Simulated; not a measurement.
# Structures of CrSb₃: which is lowest?

Plane-wave DFT with scalar-relativistic PAW potentials, cutoff 420 eV, Γ-centred meshes chosen by cell and gap, Gaussian smearing with energies taken to zero width. Every cell was relaxed (cell and atoms) in a run of its own, within the symmetry of its start. Functional: PBE.

Relaxed structures (starts from databases or built by putting these elements on another compound's sites):
A. Pm-3m, 4 atoms in the computed cell, a = 4.633 Å; sites (symmetry × multiplicity) Cr m-3m × 1, Sb 4/mm.m × 3; start: built
B. Fm-3m, 4 atoms in the computed cell, a = 7.346 Å; sites (symmetry × multiplicity) Cr m-3m × 4, Sb -43m × 8 + m-3m × 4; start: built

Q: Rank them by energy. Could pressure change the order?

A:
| structure | group | E − E(lowest) (meV/atom) | V (Å³/atom) | gap on mesh (eV) |
| --- | --- | --- | --- | --- |
| A | Pm-3m | 0.0 | 24.86 | 0.00 |
| B | Fm-3m | 45 | 24.77 | 0.00 |

A is lowest, 45 meV/atom under B. The two lowest differ in volume by under 3 %, too little for a first-order estimate of what pressure does to that pair (other pairs aren't weighed here); with rigid cells even 3 % in favour of the higher one would need about 10 GPa. Other structures may lie lower than all of these, and vibrations aren't counted.

Spin-orbit coupling is left out, which matters for the bands of heavy elements. Only parallel moments were tried here. Magnetic cells started from one order each; another order can shift an energy by tens of meV per atom.

Cost: of two timed runs behind this (PBE cell relaxation; inputs of 4 atoms), the shorter took 60 s of wall time and the longer 87 s, on one thread of Arm Neoverse V1. Launch command: `dft run input.yaml --threads 1 --pin off --max-ram 2560MiB --backend cpu --events-out ev --progress --plain --runs-dir out`. The hosts were shared with other jobs. The program was a development build.
